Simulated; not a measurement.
# Sr2NiTeO6: a trial structure relaxed, part 2 of 3

Where does Sr2NiTeO6 go from the start given, K2NaScF6 type (Fm-3m, No. 225)?

DFT PBE, scalar-relativistic, plane waves, PAW. Earlier steps stand in the parts before.

## 4. Full relaxation

Contents of input.yaml:

```yaml
crystal:
  lattice:
    - [0.0, 3.9965330901, 3.9965330901]
    - [3.9965330901, 0.0, 3.9965330901]
    - [3.9965330901, 3.9965330901, 0.0]
  atoms:
    - { symbol: Sr, position: [0.25, 0.25, 0.25] }
    - { symbol: Sr, position: [0.75, 0.75, 0.75] }
    - { symbol: Ni, position: [0.5, 0.5, 0.5], spin: 1.72 }
    - { symbol: Te, position: [0.0, 0.0, 0.0] }
    - { symbol: O, position: [0.7570808908, 0.2429191092, 0.2429191092] }
    - { symbol: O, position: [0.2429191092, 0.7570808908, 0.2429191092] }
    - { symbol: O, position: [0.2429191092, 0.7570808908, 0.7570808908] }
    - { symbol: O, position: [0.7570808908, 0.2429191092, 0.7570808908] }
    - { symbol: O, position: [0.2429191092, 0.2429191092, 0.7570808908] }
    - { symbol: O, position: [0.7570808908, 0.7570808908, 0.2429191092] }
basis:
  ecutwfc: 420
kpoints:
  mp_grid: { grid: [8, 8, 8] }
hamiltonian:
  xc: pbe
scf:
  occupations: { method: gaussian, width: 0.1 }
output:
  forces: true
  stress: true
  eigenvalues: true
  populations: true
magnetization:
  spin_polarized: true
relax:
  adjacent_minimum: "off"
  f_tol: 0.01
  max_steps: 80
  cell: { stress_tol: 0.05 }
```

The run is started by

```
dft run input.yaml --threads 1 --pin off --max-ram 2560MiB --backend cpu --events-out ev --progress --plain --runs-dir out
```

Standard output:

```text
Warning: RAYON_NUM_THREADS=1 ignored (pool sized by the plan → 1); use --threads N
Engine: dft, aarch64-unknown-linux-gnu
Pseudopotentials: kind: paw
Pseudopotential: Sr, paw, valence charge 10, recommended cutoff 420 eV (normal), Sr.paw
Pseudopotential: Ni, paw, valence charge 18, recommended cutoff 420 eV (normal), Ni.paw
Pseudopotential: Te, paw, valence charge 16, recommended cutoff 420 eV (normal), Te.paw
Pseudopotential: O, paw, valence charge 6, recommended cutoff 420 eV (normal), O.paw
Functional definition: PBE
  parameter kappa = 0.804
  parameter beta = 0.06672455060314922
  exchange = pbe_x(kappa = kappa, mu = beta*pi^2/3)
  correlation = pbe_c(beta = beta)
Crystal: 10 atoms, lattice volume = 127.667 Å³
Basis set: ecut = 420 eV, 2445 PW (Γ), exchange–correlation on 80×80×80 points (8 copies of the dense FFT grid, shifted against one another)
Bands: 56, of which v1, the nominal top of the filled ones, is band 45 counted from 1 (44 counted from 0)
Symmetry: 48 space group operations
Space group: Fm-3m (ITA 225), of the structure as read, at distance tolerance 5.0e-5 Å
Magnetic group: BNS 225.116 (UNI 1618), of the structure as read, at distance tolerance 5.0e-5 Å
k-points: 29 of 512
Non-local potential: Sr, projectors of the file, l = 0: 3, l = 1: 2, l = 2: 2
Non-local potential: Ni, projectors of the file, l = 0: 3, l = 1: 2, l = 2: 3, l = 3: 1
Non-local potential: Te, projectors of the file, l = 0: 2, l = 1: 2, l = 2: 2, l = 3: 2
Non-local potential: O, projectors of the file, l = 0: 2, l = 1: 2, l = 2: 1
PAW form: soft (Blöchl's): semilocal exchange-correlation on the pseudo side does not see the compensation charge
PAW one-centre angular grid: Sr, 110 points (default); XC on 64 Gauss nodes
PAW one-centre angular grid: Ni, 590 points (default); XC on 64 Gauss nodes
PAW one-centre angular grid: Te, 590 points (default); XC on 64 Gauss nodes
PAW one-centre angular grid: O, 110 points (default); XC on 64 Gauss nodes
Initial density: superposition of atomic densities (chi_scale 0.1, normalization cell, long waves kept (reshape's long-wave potential 0.01 eV rms))
Starting moments: Σ|m| = 1.72 μB on 1 of 10 sites
Initial wavefunctions: pseudopotential atomic-orbital guess
Functional: x = pbe(κ = 0.804, μ = 0.2195149727645171), c = pbe(β = 0.06672455060314922)
SCF iter   1: F=—  HF=-23317.782634 eV  |F-HF|=—  |Δ(HF+E_count)|=         —  Δρ=6.76e-2 (↑4.93e-2 ↓6.76e-2)  dr2=1.68e1  dr2_m=3.26e-1  M=1.846 μB ∫|m|=1.852 μB  β_m=0.30  ethr=3.10e-3  ⟨swp⟩=8.5  Hψ=15313  notcnv=0
Mixer restart at iter 1: flushing history
preconditioner: auto → Resta (q_TF=auto, 2.574 Å⁻¹)  ε∞=5.1  [insulator: Δε(μ)=0.103 eV  Ē_g=13.376 eV  σ=0.100 eV  W_gap=0.53  n_scr=26 (ndim 8)  ℏωp=27.1 eV  f_vac=0.000  D(μ)=2.02/eV (n_scr^D=14)  ε∞_Penn≈5.1]
spin=Collinear: Resta preconditioning applied to the charge; magnetization (m = ρ↑ − ρ↓) channel mixes plain (no charge-response kernel on spin).
SCF iter   2: F=—  HF=-23316.746606 eV  |F-HF|=—  |Δ(HF+E_count)|=    1.04e0  Δρ=3.42e-2 (↑2.52e-2 ↓3.42e-2)  dr2=4.68e0  dr2_m=2.17e-1  M=1.985 μB ∫|m|=2.006 μB  β_m=0.40  ethr=3.10e-3  ⟨swp⟩=3.4  Hψ=7169  notcnv=0  defer=241
SCF iter   3: F=—  HF=-23315.973907 eV  |F-HF|=—  |Δ(HF+E_count)|=   7.73e-1  Δρ=1.88e-2 (↑1.49e-2 ↓1.88e-2)  dr2=1.43e0  dr2_m=5.16e-2  M=1.995 μB ∫|m|=2.025 μB  β_m=0.49  ethr=3.10e-3  ⟨swp⟩=3.9  Hψ=6072  notcnv=0  defer=224
SCF iter   4: F=—  HF=-23315.708049 eV  |F-HF|=—  |Δ(HF+E_count)|=   2.66e-1  Δρ=4.34e-3 (↑4.29e-3 ↓4.34e-3)  dr2=8.06e-2  dr2_m=1.38e-4  M=2.000 μB ∫|m|=2.049 μB  β_m=0.73  ethr=1.59e-3  ⟨swp⟩=3.9  Hψ=6207  notcnv=0  defer=224
SCF iter   5: F=—  HF=-23315.712329 eV  |F-HF|=—  |Δ(HF+E_count)|=         —  Δρ=1.43e-3 (↑1.43e-3 ↓1.09e-3)  dr2=4.09e-3  dr2_m=8.35e-4  M=2.000 μB ∫|m|=2.049 μB  β_m=0.73  ethr=8.95e-5  ⟨swp⟩=3.0  Hψ=5558  notcnv=0  defer=197
Mixer restart at iter 5: flushing history
SCF iter   6: F=—  HF=-23315.712422 eV  |F-HF|=—  |Δ(HF+E_count)|=   9.31e-5  Δρ=6.21e-4 (↑4.21e-4 ↓6.21e-4)  dr2=1.27e-3  dr2_m=6.32e-5  M=2.000 μB ∫|m|=2.050 μB  β_m=0.87  ethr=4.55e-6  ⟨swp⟩=2.0  Hψ=5907  notcnv=0  defer=206
SCF iter   7: F=—  HF=-23315.713375 eV  |F-HF|=—  |Δ(HF+E_count)|=   9.53e-4  Δρ=1.11e-3 (↑8.26e-4 ↓1.11e-3)  dr2=2.69e-3  dr2_m=4.06e-5  M=2.000 μB ∫|m|=2.050 μB  β_m=0.63  ethr=1.41e-6  ⟨swp⟩=2.0  Hψ=5924  notcnv=0  defer=207  recentre
SCF iter   8: F=—  HF=-23315.712603 eV  |F-HF|=—  |Δ(HF+E_count)|=   7.71e-4  Δρ=1.45e-4 (↑1.13e-4 ↓1.45e-4)  dr2=5.68e-5  dr2_m=6.21e-6  M=2.000 μB ∫|m|=2.051 μB  β_m=0.81  ethr=1.41e-6  ⟨swp⟩=2.0  Hψ=5929  notcnv=0  defer=207
SCF iter   9: F=—  HF=-23315.712609 eV  |F-HF|=—  |Δ(HF+E_count)|=   5.55e-6  Δρ=1.02e-4 (↑6.37e-5 ↓1.02e-4)  dr2=2.46e-5  dr2_m=1.19e-6  M=2.000 μB ∫|m|=2.051 μB  β_m=0.72  ethr=6.32e-8  ⟨swp⟩=2.1  Hψ=5159  notcnv=0  defer=207
SCF iter  10: F=—  HF=-23315.712605 eV  |F-HF|=—  |Δ(HF+E_count)|=   4.01e-6  Δρ=2.08e-5 (↑1.96e-5 ↓2.08e-5)  dr2=1.08e-6  dr2_m=5.44e-9  M=2.000 μB ∫|m|=2.051 μB  β_m=0.84  ethr=2.73e-8  ⟨swp⟩=2.0  Hψ=4663  notcnv=0  defer=207
SCF iter  11: F=—  HF=-23315.712605 eV  |F-HF|=—  |Δ(HF+E_count)|=   4.31e-7  Δρ=8.98e-6 (↑6.43e-6 ↓8.98e-6)  dr2=1.97e-7  dr2_m=2.92e-9  M=2.000 μB ∫|m|=2.051 μB  β_m=0.89  ethr=1.20e-9  ⟨swp⟩=2.0  Hψ=4331  notcnv=0  defer=207
SCF iter  12: F=-23315.712605 eV  HF=-23315.712605 eV  |F-HF|=1.06e-9  |Δ(HF+E_count)|=   1.55e-8  Δρ=1.99e-6 (↑9.20e-7 ↓1.99e-6)  dr2=9.04e-9  dr2_m=5.47e-10  M=2.000 μB ∫|m|=2.051 μB  ethr=1.11e-10  ⟨swp⟩=11.9  Hψ=16834  notcnv=0
SCF 1 converged in 12 iterations: F = -23315.712605 eV  dr2 = 9.04e-9
relax step   1: F+E_penalty+E_count = -23315.71260525 eV  Δ(F+E_penalty+E_count) = +0.000e0 eV  max|allowed force component| = 1.085e-2 eV/Å  Δτ_max = 0.0000 Å  P = +0.213 GPa  Ω = 127.667 Å³  (12 SCF iters, dr2 threshold 1.00e-7 eV, accepted)
Crystal: 10 atoms, lattice volume = 127.849 Å³
Initial density: handed on by an earlier stage of this run
Starting moments: Σ|m| = 1.72 μB on 1 of 10 sites; this step starts from the density that it was given
Initial wavefunctions: those handed on with the density
iter 1 solved again at ethr=3.51e-8 eV; its pass at ethr=3.10e-3 eV (dr2=3.15e-5 eV) is discarded
SCF iter   1: F=—  HF=-23315.712116 eV  |F-HF|=—  |Δ(HF+E_count)|=         —  Δρ=1.09e-4 (↑7.21e-5 ↓1.09e-4)  dr2=2.40e-5  dr2_m=1.86e-6  M=2.000 μB ∫|m|=2.051 μB  β_m=0.65  ethr=3.51e-8  ⟨swp⟩=2.0  Hψ=13318  notcnv=0
preconditioner: auto → Resta (q_TF=auto, 2.573 Å⁻¹)  ε∞=4.8  [insulator: Δε(μ)=0.151 eV  Ē_g=13.967 eV  σ=0.100 eV  W_gap=0.65  n_scr=26 (ndim 8)  ℏωp=27.1 eV  f_vac=0.004  D(μ)=0.35/eV (n_scr^D=0)  ε∞_Penn≈4.8]
spin=Collinear: Resta preconditioning applied to the charge; magnetization (m = ρ↑ − ρ↓) channel mixes plain (no charge-response kernel on spin).
SCF iter   2: F=—  HF=-23315.712117 eV  |F-HF|=—  |Δ(HF+E_count)|=   3.38e-7  Δρ=4.21e-5 (↑3.66e-5 ↓4.21e-5)  dr2=6.66e-6  dr2_m=6.90e-8  M=2.000 μB ∫|m|=2.051 μB  β_m=0.46  ethr=2.67e-8  ⟨swp⟩=2.1  Hψ=4985  notcnv=0
SCF iter   3: F=—  HF=-23315.712120 eV  |F-HF|=—  |Δ(HF+E_count)|=   2.94e-6  Δρ=2.04e-5 (↑1.69e-5 ↓2.04e-5)  dr2=1.75e-6  dr2_m=4.73e-8  M=2.000 μB ∫|m|=2.051 μB  β_m=0.59  ethr=7.40e-9  ⟨swp⟩=2.0  Hψ=5801  notcnv=0
SCF iter   4: F=—  HF=-23315.712122 eV  |F-HF|=—  |Δ(HF+E_count)|=   2.86e-6  Δρ=2.24e-5 (↑8.32e-6 ↓2.24e-5)  dr2=1.22e-6  dr2_m=8.50e-8  M=2.000 μB ∫|m|=2.051 μB  β_m=0.71  ethr=1.95e-9  ⟨swp⟩=2.2  Hψ=4672  notcnv=0
SCF iter   5: F=—  HF=-23315.712123 eV  |F-HF|=—  |Δ(HF+E_count)|=   1.06e-6  Δρ=9.51e-6 (↑9.51e-6 ↓8.09e-6)  dr2=1.49e-7  dr2_m=3.24e-8  M=2.000 μB ∫|m|=2.051 μB  β_m=0.71  ethr=1.36e-9  ⟨swp⟩=2.0  Hψ=5862  notcnv=0
SCF iter   6: F=—  HF=-23315.712123 eV  |F-HF|=—  |Δ(HF+E_count)|=   4.19e-8  Δρ=1.89e-6 (↑1.86e-6 ↓1.89e-6)  dr2=9.47e-9  dr2_m=1.23e-10  M=2.000 μB ∫|m|=2.051 μB  β_m=0.86  ethr=1.65e-10  ⟨swp⟩=2.0  Hψ=5801  notcnv=0
SCF iter   7: F=-23315.712123 eV  HF=-23315.712123 eV  |F-HF|=7.20e-10  |Δ(HF+E_count)|=   6.45e-9  Δρ=7.35e-7 (↑4.29e-7 ↓7.35e-7)  dr2=1.02e-9  dr2_m=3.66e-11  M=2.000 μB ∫|m|=2.051 μB  ethr=1.05e-11  ⟨swp⟩=1.3  Hψ=9585  notcnv=0
SCF 2 converged in 7 iterations: F = -23315.712123 eV  dr2 = 1.02e-9
relax step   2: F+E_penalty+E_count = -23315.71212340 eV  Δ(F+E_penalty+E_count) = +4.819e-4 eV  max|allowed force component| = 8.322e-3 eV/Å  Δτ_max = 0.0004 Å  P = +0.028 GPa  Ω = 127.849 Å³  energy of the carried Pulay correction = -6.436e-4 eV  (7 SCF iters, dr2 threshold 1.14e-7 eV, accepted)
Initial wavefunctions: pseudopotential atomic-orbital guess (no wavefunctions were taken with the density)
iter 1 solved again at ethr=3.65e-7 eV; its pass at ethr=3.10e-3 eV (dr2=3.29e-4 eV) is discarded
SCF iter   1: F=—  HF=-23315.712632 eV  |F-HF|=—  |Δ(HF+E_count)|=         —  Δρ=5.03e-6 (↑4.75e-6 ↓5.03e-6)  dr2=3.01e-8  dr2_m=7.43e-10  M=2.000 μB ∫|m|=2.051 μB  β_m=0.65  ethr=3.65e-7  ⟨swp⟩=3.5  Hψ=25201  notcnv=0
eigensolver tolerance schedule: the retry pair's looser diagonalisation over-reported the residual by 10924.93 of it (diagonalisation noise at an unbounded share of the residual, at the tolerance the schedule requests for it); recorded, not acted on — ethr = c·dr2/N_el stays at c = 1.0e-1
preconditioner: auto → Resta (q_TF=auto, 2.573 Å⁻¹)  ε∞=4.8  [insulator: Δε(μ)=0.151 eV  Ē_g=13.967 eV  σ=0.100 eV  W_gap=0.64  n_scr=26 (ndim 8)  ℏωp=27.1 eV  f_vac=0.004  D(μ)=0.35/eV (n_scr^D=0)  ε∞_Penn≈4.8]
spin=Collinear: Resta preconditioning applied to the charge; magnetization (m = ρ↑ − ρ↓) channel mixes plain (no charge-response kernel on spin).
SCF iter   2: F=—  HF=-23315.712629 eV  |F-HF|=—  |Δ(HF+E_count)|=   2.96e-6  Δρ=2.06e-6 (↑2.00e-6 ↓2.06e-6)  dr2=1.18e-8  dr2_m=4.96e-11  M=2.000 μB ∫|m|=2.051 μB  β_m=0.48  ethr=3.34e-11  ⟨swp⟩=4.1  Hψ=9884  notcnv=0
SCF iter   3: F=—  HF=-23315.712629 eV  |F-HF|=—  |Δ(HF+E_count)|=  4.04e-10  Δρ=1.05e-6 (↑1.05e-6 ↓1.02e-6)  dr2=1.15e-9  dr2_m=5.96e-12  M=2.000 μB ∫|m|=2.051 μB  β_m=0.60  ethr=1.32e-11  ⟨swp⟩=2.0  Hψ=4397  notcnv=0
SCF iter   4: F=—  HF=-23315.712629 eV  |F-HF|=—  |Δ(HF+E_count)|=   2.65e-9  Δρ=4.22e-7 (↑2.26e-7 ↓4.22e-7)  dr2=1.68e-10  dr2_m=5.47e-11  M=2.000 μB ∫|m|=2.051 μB  β_m=0.80  ethr=1.28e-12  ⟨swp⟩=2.0  Hψ=4517  notcnv=0
SCF iter   5: F=—  HF=-23315.712629 eV  |F-HF|=—  |Δ(HF+E_count)|=  6.84e-10  Δρ=1.70e-7 (↑1.70e-7 ↓1.70e-7)  dr2=6.48e-11  dr2_m=2.22e-11  M=2.000 μB ∫|m|=2.051 μB  β_m=0.90  ethr=1.00e-12  ⟨swp⟩=2.0  Hψ=3913  notcnv=0
SCF iter   6: F=—  HF=-23315.712629 eV  |F-HF|=—  |Δ(HF+E_count)|=  2.04e-10  Δρ=3.59e-7 (↑1.71e-7 ↓3.59e-7)  dr2=2.81e-10  dr2_m=1.32e-11  M=2.000 μB ∫|m|=2.051 μB  β_m=0.72  ethr=1.00e-12  ⟨swp⟩=1.6  Hψ=3331  notcnv=0
SCF iter   7: F=-23315.712629 eV  HF=-23315.712629 eV  |F-HF|=3.64e-11  |Δ(HF+E_count)|=  5.82e-11  Δρ=1.83e-7 (↑8.27e-8 ↓1.83e-7)  dr2=5.30e-11  dr2_m=3.44e-12  M=2.000 μB ∫|m|=2.051 μB  ethr=1.00e-12  ⟨swp⟩=4.8  Hψ=13173  notcnv=0
SCF 3 converged in 7 iterations: F = -23315.712629 eV  dr2 = 5.30e-11
relax step   3: F+E_penalty+E_count = -23315.71262939 eV  Δ(F+E_penalty+E_count) = -5.060e-4 eV  max|allowed force component| = 8.363e-3 eV/Å  Δτ_max = 0.0000 Å  P = +0.036 GPa  Ω = 127.849 Å³  stress off target by 3.61e-2 GPa  SCF on the basis re-selected at this cell (its energy is not comparable with the rows above)  (7 SCF iters)
basis re-selected at this cell: Δ(F+E_penalty+E_count) = -5.060e-4 eV, ΔP = +0.008 GPa vs the last step (what re-selecting the basis moved, of the pressure what is left beyond the Pulay correction that the steps carried, after the strain that the cell walked since its last selection, with what the two solves' SCF thresholds leave and, on support functions, any second-order correction that the steps lacked; it is no measure of the basis error at this ecutwfc). This SCF's stress stands 3.61e-2 GPa from its target on what of the cell is left free (relax.cell.stress_tol is 5.00e-2 GPa) and its largest allowed force component is 8.36e-3 eV/Å (relax.f_tol is 1.00e-2 eV/Å): within both
SCF converged after 7 iterations
Magnetization: 1.9999 μB (46.0000 up, 44.0000 down)
Absolute magnetization: 2.0501 μB (∫|ρ↑−ρ↓|, with the PAW one-centre terms)
Spin contamination: 0.0031 ħ² per cell (⟨S²⟩ above its minimum at these occupations)
Per-site moments (μB) at R_I (Å): [(-0.0014762929542572675, 1.1665055480636013), (-0.001476292954257457, 1.166505548063601), (1.5644835324437412, 0.8482144242211339), (0.028384445110769454, 0.801137653460801), (0.052233070331534674, 0.801137653460801), (0.052233070331534716, 0.801137653460801), (0.05223307033153468, 0.8011376534608013), (0.05223307033153479, 0.8011376534608013), (0.05223307033153459, 0.8011376534608011), (0.05223307033153466, 0.8011376534608013)]
Free energy (F): -23315.712629 eV
Harris-Foulkes:  -23315.712629 eV  (|F-HF|=3.64e-11)
Internal energy: -23315.710871 eV  (E = F + TS)
E sigma→0 (E₀):  -23315.711750 eV
Entropy (-TS):   -0.001758 eV (-0.176 meV/atom)
Fermi energy:    10.520919 eV
--- Per-component energies (eV) ---
  E_band       = -712.753798
  E_kinetic    = 2006.012971
  E_local      = -9018.693275  (includes V_loc(G=0)·N_el)
  E_nonlocal   = 1025.806387
  E_hartree    = 3795.349619
  E_xc         = -999.262068
  E_vxc        = -1104.229578  (∫ρ·V_xc dr)
  E_paw        = -12638.157244  (= ΣΔE_a)
  E_vpaw       = -1212.364296  (= ΣTr[D̂ρ^β])
  E_aug_tail   = 0.015245  (compensation charges beyond the density's cutoff)
  E_ewald      = -7486.782506
  E_smearing   = -0.001758  (= −TS)
  E_closure    = 0.000000  (closes the sum)
  Σ components = -23315.712629   (vs F -23315.712629, Δ=0.00e0)
--- Forces (eV/Å), atoms counted from 1 ---
  atom   1  Sr    -0.00000000     0.00000000     0.00000000
  atom   2  Sr     0.00000000    -0.00000000    -0.00000000
  atom   3  Ni     0.00000000    -0.00000000     0.00000000
  atom   4  Te    -0.00000000     0.00000000    -0.00000000
  atom   5  O     -0.00836253    -0.00000000     0.00000000
  atom   6  O      0.00000000    -0.00836253     0.00000000
  atom   7  O      0.00836253     0.00000000    -0.00000000
  atom   8  O     -0.00000000     0.00836253    -0.00000000
  atom   9  O      0.00000000    -0.00000000    -0.00836253
  atom  10  O     -0.00000000     0.00000000     0.00836253
  max |Σ_I F_I| component: 5.78e-18 eV/Å
--- Stress (GPa, compression-positive) ---
        0.036053      -0.000000      -0.000000
       -0.000000       0.036053      -0.000000
       -0.000000      -0.000000       0.036053
  P = ⅓ Tr σ = 0.0361 GPa (0.361 kbar)
--- Band table (eV; the first three rows and the last of 58) ---
  k-point 0 ↑: bands = ["-93.7483", "-54.1246", "-54.1246", "-54.1246", "-28.1002", "-28.1002", "-28.0003", "-28.0003", "-28.0003", "-23.1433", "-23.0986", "-9.7458", "-7.5449", "-7.5449", "-7.5449", "-6.5265", "-6.5265", "-5.3125", "-5.3125", "-5.3125", "-5.1221", "-5.1221", "-5.1221", "-0.5448", "4.0944", "4.0944", "4.0944", "5.8944", "5.8944", "6.3711", "6.3711", "6.3711", "8.4405", "8.4405", "8.4405", "8.6984", "8.6984", "8.6984", "9.0272", "9.0272", "9.0272", "9.5838", "9.5838", "9.5838", "10.2990", "10.2990", "11.2940", "15.1362", "15.1362", "15.3914", "15.3914", "15.3914", "15.9214", "17.2212", "17.2212", "17.2212"]
  k-point 1 ↑: bands = ["-93.7483", "-54.1246", "-54.1246", "-54.1246", "-28.1003", "-28.1003", "-28.0004", "-28.0004", "-28.0004", "-23.1414", "-23.1001", "-9.7379", "-7.6283", "-7.5455", "-7.5455", "-6.5564", "-6.5564", "-5.2892", "-5.2892", "-5.2460", "-5.1036", "-5.1036", "-5.0997", "-0.4316", "3.9518", "4.0857", "4.0857", "5.9902", "5.9902", "6.3295", "6.4019", "6.4019", "8.2398", "8.2398", "8.3289", "8.4751", "8.6700", "8.6700", "9.0804", "9.1262", "9.1262", "9.4610", "9.4610", "9.5388", "10.1670", "10.1670", "11.6258", "15.3122", "15.3122", "15.4748", "15.6494", "15.6494", "16.1243", "17.3288", "17.3288", "17.3337"]
  k-point 2 ↑: bands = ["-93.7483", "-54.1246", "-54.1246", "-54.1246", "-28.1003", "-28.1003", "-28.0004", "-28.0004", "-28.0004", "-23.1360", "-23.1044", "-9.7161", "-7.8166", "-7.5459", "-7.5459", "-6.6262", "-6.6262", "-5.2263", "-5.2263", "-5.1031", "-5.0686", "-5.0686", "-5.0411", "-0.1373", "3.6017", "4.0679", "4.0679", "6.2561", "6.2561", "6.2594", "6.5005", "6.5005", "7.6482", "7.8326", "7.8326", "8.5737", "8.5749", "8.5749", "9.1053", "9.1472", "9.1472", "9.2597", "9.2597", "9.4181", "9.9198", "9.9198", "12.3280", "15.6399", "15.7643", "15.7643", "16.2552", "16.2552", "16.5670", "17.6127", "17.6127", "17.7049"]
  k-point 28 ↓: bands = ["-91.7026", "-52.1294", "-52.1294", "-52.1294", "-28.0749", "-28.0749", "-27.9802", "-27.9802", "-27.9801", "-23.1200", "-23.1200", "-9.6012", "-7.8705", "-7.6003", "-7.6003", "-6.7392", "-6.5397", "-5.0602", "-5.0572", "-5.0074", "-5.0074", "-4.9655", "-4.8143", "0.6067", "3.8553", "4.4809", "4.4809", "6.2064", "6.2371", "6.2371", "6.9092", "7.4848", "7.6124", "7.7175", "7.7175", "7.8642", "7.8642", "8.0494", "8.2592", "8.9963", "8.9963", "10.1470", "10.1470", "10.4017", "10.9730", "11.9603", "14.8970", "17.1549", "17.1549", "17.4063", "17.6806", "17.6855", "17.6855", "17.9568", "18.0017", "18.2845"]
--- Relaxed structure (2 steps of the walk, 2 accepted, 1 SCFs on fresh bases) ---
  F+E_penalty+E_count = -23315.71262939 eV   max|allowed force component| = 8.363e-3 eV/Å   (the final SCF, on the basis selected at the relaxed cell)
  cell:  # Å, volume = 127.8493 Å³
    - [2.7516999357336536e-35, 3.998429279228934, 3.998429279228934]
    - [3.998429279228934, -8.916901057567282e-35, 3.998429279228934]
    - [3.998429279228934, 3.998429279228934, -6.165201121833628e-35]
  atoms:
    - { symbol: Sr, position: [0.24999999999999997, 0.24999999999999997, 0.24999999999999997] }
    - { symbol: Sr, position: [0.75, 0.75, 0.75] }
    - { symbol: Ni, position: [0.49999999999999994, 0.49999999999999994, 0.49999999999999994] }
    - { symbol: Te, position: [2.712856738684917e-21, 3.76158192263132e-37, -1.88079096131566e-36] }
    - { symbol: O, position: [0.7571356460814747, 0.2428643539185253, 0.2428643539185253] }
    - { symbol: O, position: [0.2428643539185253, 0.7571356460814747, 0.2428643539185253] }
    - { symbol: O, position: [0.24286435391852523, 0.7571356460814747, 0.7571356460814747] }
    - { symbol: O, position: [0.7571356460814747, 0.24286435391852523, 0.7571356460814747] }
    - { symbol: O, position: [0.24286435391852532, 0.24286435391852532, 0.7571356460814745] }
    - { symbol: O, position: [0.7571356460814747, 0.7571356460814747, 0.24286435391852523] }
--- Löwdin populations: 10 sites ---
  site symbol       q [e]    m [muB]
     0     Sr      8.2995    -0.0011
     1     Sr      8.2995    -0.0011
     2     Ni     16.7994     1.5492
     3     Te     13.4160     0.0452
     4      O      7.0467     0.0668
     5      O      7.0467     0.0668
     6      O      7.0467     0.0668
     7      O      7.0467     0.0668
     8      O      7.0467     0.0668
     9      O      7.0467     0.0668
  spilling = 0.010058 (of n_electrons = 90.000000)
```

Wall time 90 s (1 thread of Arm Neoverse V2, shared host); peak memory 0.64 GiB.

The steps of the relaxation:

| step | E - E(step 1) (eV/cell) | largest force component (eV/Å) | pressure (GPa) | volume (Å³) |
| --- | --- | --- | --- | --- |
| 1 | 0.0000 | 0.0108 | 0.21 | 127.67 |
| 2 | 0.0005 | 0.0083 | 0.03 | 127.85 |
| 3 | 0.0000 | 0.0084 | 0.04 | 127.85 |

Step 1 is the start. Step 3 repeats the geometry before it on a plane-wave basis chosen anew for that cell, so its energy need not be comparable with the rows above.

Lengths and angles in the start's conventional setting:

|  | before | after | change |
| --- | --- | --- | --- |
| a (Å) | 7.993 | 7.997 | 0.0 % |
| b (Å) | 7.993 | 7.997 | 0.0 % |
| c (Å) | 7.993 | 7.997 | 0.0 % |
| volume (Å³/atom) | 12.77 | 12.78 | +0.1 % |
| shortest distance (Å) | 1.942 | 1.942 | 0.0 % |
| space group (0.01 Å) | Fm-3m | Fm-3m | same |

Forces and stress were held to the start's 48 operations: a distortion of lower symmetry was not tested.

Per atom:

| atom | moment in the atom's sphere (μB) | Löwdin electrons |
| --- | --- | --- |
| Sr1 | 0.00 | 8.30 |
| Sr2 | 0.00 | 8.30 |
| Ni3 | 1.56 | 16.80 |
| Te4 | 0.03 | 13.42 |
| O5 | 0.05 | 7.05 |
| O6 | 0.05 | 7.05 |
| O7 | 0.05 | 7.05 |
| O8 | 0.05 | 7.05 |
| O9 | 0.05 | 7.05 |
| O10 | 0.05 | 7.05 |

The Löwdin counts miss 0.91 of the 90 electrons, which the atomic orbitals do not span, so they are no charges.

(Continued in part 3 of 3.)
